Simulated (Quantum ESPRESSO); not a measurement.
# H on fcc sites of Ni(111), stepped through the coverage, part 4 of 10

Aim: how the results for H on fcc sites of Ni(111) change with the coverage.

Quantum ESPRESSO 7.5; plane-wave DFT, PBE, GBRV ultrasoft pseudopotentials.

So far. Step 4 (Relaxing the ions of the reference): The relaxation lowers the energy by 1 meV an atom. Step 5 (Relaxation with pw.x, 0 ML): The relaxation lowers the energy by 2 meV an atom. On the free atoms the largest force ends at 0.000 eV/Å.

### Step 6. SCF with pw.x, 0 ML

A run under open boundaries on these atoms gives the vacuum levels.

Input file m0.esm.in:

```
&control
  prefix = 'm0.esm'
  outdir = './out'
  pseudo_dir = './pseudo'
  calculation = 'scf'
  tprnfor = .true.
/
&system
  ibrav = 0
  nat = 3
  ntyp = 1
  ecutwfc = 40
  ecutrho = 200
  occupations = 'smearing'
  smearing = 'mv'
  degauss = 0.02
  assume_isolated = 'esm'
  esm_bc = 'bc1'
  nspin = 2
  starting_magnetization(1) = 0.12
/
&electrons
  conv_thr = 1e-07
  mixing_beta = 0.25
  electron_maxstep = 160
  mixing_mode = 'local-TF'
  mixing_ndim = 12
/
ATOMIC_SPECIES
  Ni  58.6934  ni_pbe_v1.4.uspp.F.UPF
CELL_PARAMETERS angstrom
  2.48728422466649 0.00000000000000 0.00000000000000
  1.24364211233325 2.15405132499346 0.00000000000000
  0.00000000000000 0.00000000000000 18.05197812365314
ATOMIC_POSITIONS crystal
  Ni  0.333333333300 0.333333333300 -0.110619539700
  Ni  0.666666666700 0.666666666700 0.000000000000
  Ni  0.000000000000 0.000000000000 0.110619539700
K_POINTS automatic
  10 10 1 0 0 0
```

On the command line:

```sh
> OMP_NUM_THREADS=1 mpirun -n 16 pw.x -nk 4 -in m0.esm.in > m0.esm.out
```

What it wrote:

```text
[banner, memory and clock lines left out]
Program PWSCF v.7.5 starts
[citation notice left out]

[...]
Message from routine setup:
[...]
bravais-lattice index     =            0
     lattice parameter (alat)  =       4.7003  a.u.
     unit-cell volume          =     652.6838 (a.u.)^3
     number of atoms/cell      =            3
     number of atomic types    =            1
     number of electrons       =        54.00
     number of Kohn-Sham states=           32
     kinetic-energy cutoff     =      40.0000  Ry
     charge density cutoff     =     200.0000  Ry
     scf convergence threshold =      1.0E-07
     mixing beta               =       0.2500
     number of iterations used =           12  local-TF  mixing
     Exchange-correlation=  SLA  PW   PBX  PBC
                           (   1   4   3   4   0   0   0)

     Effective Screening Medium Method
     Boundary Conditions: Vacuum-Slab-Vacuum
     total charge in unit cell        =   0.0000
     grid points for fit at edges     =        4

[...]
PseudoPot. # 1 for Ni read from file:
     ./pseudo/ni_pbe_v1.4.uspp.F.UPF
     Pseudo is Ultrasoft + core correction, Zval = 18.0
     Generated by new atomic code, or converted to UPF format
     Using radial grid of  865 points,  6 beta functions with:
                l(1) =   0
                l(2) =   0
                l(3) =   1
                l(4) =   1
                l(5) =   2
                l(6) =   2
     Q(r) pseudized with 10 coefficients,  rinner =    0.980   0.980   0.980
                                                       0.980   0.980

     atomic species   valence    mass     pseudopotential
     Ni               18.00    58.69340     Ni( 1.00)

     Starting magnetic structure
     atomic species   magnetization
     Ni              0.120

     12 Sym. Ops., with inversion, found ( 6 have fractional translation)

[...]
number of k points=    14  Marzari-Vanderbilt smearing, width (Ry)=  0.0200
[...]
Dense  grid:    31209 G-vectors     FFT dimensions: (  24,  24, 160)

     Smooth grid:    22385 G-vectors     FFT dimensions: (  24,  24, 144)

     Check: negative core charge=   -0.000014
     Generating pointlists ...
     new r_m :   0.4079 (alat units)  1.9173 (a.u.) for type    1

     Initial potential from superposition of free atoms

     starting charge      48.0000, renormalised to      54.0000

     negative rho (up, down):  9.822E-04 7.717E-04
     Starting wfcs are   39 randomized atomic wfcs

     per-process dynamical memory:    16.1 Mb

     Self-consistent Calculation

     iteration #  1     ecut=    40.00 Ry     beta= 0.25
     Davidson diagonalization with overlap
     c_bands:  5 eigenvalues not converged
     c_bands:  4 eigenvalues not converged
     c_bands:  3 eigenvalues not converged
     ethr =  1.00E-02,  avg # of iterations = 29.4

     negative rho (up, down):  8.366E-02 7.832E-02

     total energy              =   -1031.61521395 Ry
     estimated scf accuracy    <     380.99259218 Ry

     total magnetization       =     0.07 Bohr mag/cell
     absolute magnetization    =     0.80 Bohr mag/cell

     iteration #  2     ecut=    40.00 Ry     beta= 0.25
[...]
negative rho (up, down):  1.094E-01 1.248E-01

[...]
total energy              =   -1015.93456452 Ry
     estimated scf accuracy    <      94.03471987 Ry

     total magnetization       =     1.30 Bohr mag/cell
     absolute magnetization    =     1.80 Bohr mag/cell

     iteration #  3     ecut=    40.00 Ry     beta= 0.25
[...]
negative rho (up, down):  7.878E-02 9.049E-02

[...]
total energy              =   -1029.66313582 Ry
     estimated scf accuracy    <       2.21482559 Ry

     total magnetization       =     1.25 Bohr mag/cell
     absolute magnetization    =     1.56 Bohr mag/cell

     iteration #  4     ecut=    40.00 Ry     beta= 0.25
[...]
negative rho (up, down):  3.739E-02 4.194E-02

[...]
total energy              =   -1029.59290292 Ry
     estimated scf accuracy    <       1.28584419 Ry

     total magnetization       =     1.26 Bohr mag/cell
     absolute magnetization    =     1.66 Bohr mag/cell

     iteration #  5     ecut=    40.00 Ry     beta= 0.25
[...]
negative rho (up, down):  2.247E-02 2.147E-02

[...]
total energy              =   -1029.78085634 Ry
     estimated scf accuracy    <       0.80425834 Ry

     total magnetization       =     1.82 Bohr mag/cell
     absolute magnetization    =     2.11 Bohr mag/cell

     iteration #  6     ecut=    40.00 Ry     beta= 0.25
[...]
negative rho (up, down):  1.650E-02 1.490E-02

[...]
total energy              =   -1029.58074770 Ry
     estimated scf accuracy    <       0.87427213 Ry

     total magnetization       =     1.94 Bohr mag/cell
     absolute magnetization    =     2.24 Bohr mag/cell

[...]
iteration # 30     ecut=    40.00 Ry     beta= 0.25
[...]
negative rho (up, down):  1.646E-04 2.115E-04

[...]
total energy              =   -1029.73869447 Ry
     estimated scf accuracy    <       0.00000159 Ry

     total magnetization       =     2.18 Bohr mag/cell
     absolute magnetization    =     2.54 Bohr mag/cell

     iteration # 31     ecut=    40.00 Ry     beta= 0.25
[...]
negative rho (up, down):  1.762E-04 2.306E-04

[...]
total energy              =   -1029.73868276 Ry
     estimated scf accuracy    <       0.00000065 Ry

     total magnetization       =     2.18 Bohr mag/cell
     absolute magnetization    =     2.54 Bohr mag/cell

     iteration # 32     ecut=    40.00 Ry     beta= 0.25
[...]
negative rho (up, down):  1.745E-04 2.309E-04

[...]
total energy              =   -1029.73869027 Ry
     estimated scf accuracy    <       0.00000020 Ry

     total magnetization       =     2.18 Bohr mag/cell
     absolute magnetization    =     2.54 Bohr mag/cell

     iteration # 33     ecut=    40.00 Ry     beta= 0.25
[...]
negative rho (up, down):  1.738E-04 2.289E-04

     Magnetic moment per site  (integrated on atomic sphere of radius R)
     atom   1 (R=0.408)  charge= 16.5732  magn=  0.7610
     atom   2 (R=0.408)  charge= 16.6443  magn=  0.8044
     atom   3 (R=0.408)  charge= 16.5732  magn=  0.7610

[...]
End of self-consistent calculation

 ------ SPIN UP ------------

          k = 0.0000 0.0000 0.0000 (  2829 PWs)   bands (ev):

  -108.9538-108.6050-108.6045 -69.3842 -69.2219 -69.2219 -68.9335 -68.9335
   -68.9330 -68.9330 -68.9129 -68.8971 -13.4529 -11.3629 -10.0429  -7.5567
    -7.5390  -7.5390  -7.5068  -7.3245  -7.3245  -7.1394  -7.1394  -6.4218
    -6.4218  -6.0884  -6.0487  -6.0487  -5.7614  -5.7614  -4.6871  -0.6259

          k = 0.0000 0.1155 0.0000 (  2802 PWs)   bands (ev):

  -108.9517-108.6029-108.6024 -69.3813 -69.2382 -69.2259 -68.9488 -68.9485
   -68.9373 -68.9367 -68.9102 -68.8963 -13.1134 -11.0485  -9.7893  -7.8107
    -7.5910  -7.5455  -7.4127  -7.2757  -7.2261  -7.1835  -7.0011  -6.6604
    -6.4578  -6.4023  -6.2458  -6.0490  -5.7583  -5.3162  -3.7980  -0.3183

[...]
the Fermi energy is    -5.0016 ev

!    total energy              =   -1029.73869740 Ry
     estimated scf accuracy    <       0.00000004 Ry
     smearing contrib. (-TS)   =      -0.00002000 Ry
     internal energy E=F+TS    =   -1029.73867740 Ry

     The total energy is F=E-TS. E is the sum of the following terms:
     one-electron contribution =    6346.12493018 Ry
     hartree contribution      =   -3183.43895294 Ry
     xc contribution           =    -106.57963364 Ry
     ewald contribution        =   -4085.84502101 Ry

     total magnetization       =     2.18 Bohr mag/cell
     absolute magnetization    =     2.54 Bohr mag/cell

     convergence has been achieved in  33 iterations

     negative rho (up, down):  1.738E-04 2.289E-04

     Forces acting on atoms (cartesian axes, Ry/au):

     atom    1 type  1   force =    -0.00000000   -0.00000000    0.00044490
     atom    2 type  1   force =     0.00000000    0.00000000    0.00000000
     atom    3 type  1   force =     0.00000000    0.00000000   -0.00044490

     Total force =     0.000629     Total SCF correction =     0.001192
     SCF correction compared to forces is large: reduce conv_thr to get better values

[...]
```

It took 19 s on 16 MPI ranks of Arm Neoverse V2, shared host; peak memory 0.89 GiB.

This step gave:

```
Fermi energy                                                   : -5.002 eV
site moments                                                   : 0.761, 0.8044, 0.761 μB
vacuum line at the lower end of the cell, over the Fermi level : 5.002 eV
vacuum line at the upper end of the cell, over the Fermi level : 5.002 eV
```

Electrostatic potential energy of an electron; zero at the Fermi level. The potential energy, planar mean by z:

```
z (Å)  potential energy, planar mean (eV)
 -9.0                                5.00
 -8.5                                5.00
 -8.0                                5.00
 -7.5                                5.00
 -7.0                                5.00
 -6.5                                5.00
 -6.0                                5.00
 -5.5                                5.00
 -5.0                                4.98
 -4.5                                4.93
 -4.0                                4.74
 -3.5                                4.05
 -3.0                                1.50
 -2.5                               -9.12
 -2.0                               -25.2
 -1.5                               -9.47
 -1.0                              -0.677
 -0.5                               -9.62
  0.0                               -25.6
  0.5                               -9.62
  1.0                              -0.677
  1.5                               -9.47
  2.0                               -25.2
  2.5                               -9.12
  3.0                                1.50
  3.5                                4.05
  4.0                                4.74
  4.5                                4.93
  5.0                                4.98
  5.5                                5.00
  6.0                                5.00
  6.5                                5.00
  7.0                                5.00
  7.5                                5.00
  8.0                                5.00
  8.5                                5.00
```

The vacuum levels are read from the outermost 0.7 Å of the cell on either side.

Inside the slab this potential holds the local part of the pseudopotentials, which can be repulsive at the nuclei; only its value in the vacuum has a meaning of its own.

(Part 4 of 10 ends here.)

[Logs are printed without paths, hosts, clocks, repeated set-up lines and the standing remarks that a program may print on its own settings, such as how far it seeks lower states.]

[Hosts, paths, dates, database ids (printed as entryN), source tags and the programs' standing remarks are cut or masked in the printed files.]

[Maps of the electrostatic potential energy from the unnamed code leave out the sawtooth potential of an applied field or a dipole correction, so their vacuum need not be flat; planar profiles and work functions include it.]
